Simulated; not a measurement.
Level of theory: DFT PBE, scalar-relativistic, plane waves, PAW. Settings: cutoff 420 eV, Γ-centred meshes spaced at most about 0.3 Å⁻¹, and about 0.25 Å⁻¹ or finer for metals (2π included), Gaussian smearing. No spin polarisation.

Each guess is relaxed in cell and atoms at zero pressure, on a coarse mesh first where it starts far from rest and then on a converged one. The steps can't lower the symmetry of the start, but it can rise. Energies are static (0 K, no zero-point motion).

Two unrelaxed guesses for Zr2AlN3:

A.

Space group I4/mmm (No. 139). a = 3.358 Å, b = 3.358 Å, c = 14.245 Å, α = 90.00°, β = 90.00°, γ = 90.00°
| atom | site | symmetry | x | y | z |
| --- | --- | --- | --- | --- | --- |
| Zr | 4e | 4mm | 0.5000 | 0.5000 | 0.3333 |
| Al | 2b | 4/mmm | 0.5000 | 0.5000 | 0.0000 |
| N | 2a | 4/mmm | 0.0000 | 0.0000 | 0.0000 |
| N | 4e | 4mm | 0.5000 | 0.5000 | 0.1667 |

B.

Space group P3m1 (No. 156). a = 3.358 Å, b = 3.358 Å, c = 8.225 Å, α = 90.00°, β = 90.00°, γ = 120.00°
```json
{"atom": "Zr", "site": "1b", "symmetry": "3m.", "x": "0.3333", "y": "0.6667", "z": "0.0000"}
{"atom": "Zr", "site": "1c", "symmetry": "3m.", "x": "0.6667", "y": "0.3333", "z": "0.6667"}
{"atom": "Al", "site": "1a", "symmetry": "3m.", "x": "0.0000", "y": "0.0000", "z": "0.3333"}
{"atom": "N", "site": "1c", "symmetry": "3m.", "x": "0.6667", "y": "0.3333", "z": "0.9167"}
{"atom": "N", "site": "1a", "symmetry": "3m.", "x": "0.0000", "y": "0.0000", "z": "0.5833"}
{"atom": "N", "site": "1b", "symmetry": "3m.", "x": "0.3333", "y": "0.6667", "z": "0.2500"}
```

Task: Do they relax into the same structure? If not, which is lower?

Result: No. A ends lower, by 174 meV/atom. A: I4/mmm at 13.4 Å³/atom → I4/mmm at 11.2 Å³/atom; B: P3m1 at 13.4 Å³/atom → P3m1 at 13.9 Å³/atom. Counting N atoms around Al and Zr (those within 1.25 times the shortest such distance or 1.15 times the sum of covalent radii; a plus sign parts nearer from farther groups), the end of A has Zr 5+1, Al 2+4 and the end of B has Zr 4, Al 4. End of A. Conventional cell: a = 3.161 Å, c = 13.414 Å. Zr is surrounded by 5 N at 2.23–2.25 Å, 1 N at 2.45 Å, 4 Al at 3.16 Å and 8 Zr at 3.16 Å; Al has 2 N at 2.02 Å, 4 N at 2.24 Å, 8 Zr at 3.16 Å and 4 Al at 3.16 Å; N on a site of symmetry 4/mmm is surrounded by 2 Zr at 2.23 Å and 4 Al at 2.24 Å; 1 more site not described. End of B. Conventional cell: a = 3.389 Å, c = 8.372 Å. Zr on its first site has 4 N at 2.12–2.19 Å; Al has 4 N at 1.94–2.01 Å; around N on its first site lie 4 Zr at 2.12 Å; 3 more sites not described.

Ends held by symmetry can be saddle points. Neither end is the lowest form computed: that has Zr and Al ordered on rock salt sites, space group P-3m1 (No. 164) and lies 29 meV/atom below the better end. Some structure types and database cells were kept out of the candidates from the start, so a known form may be missing.
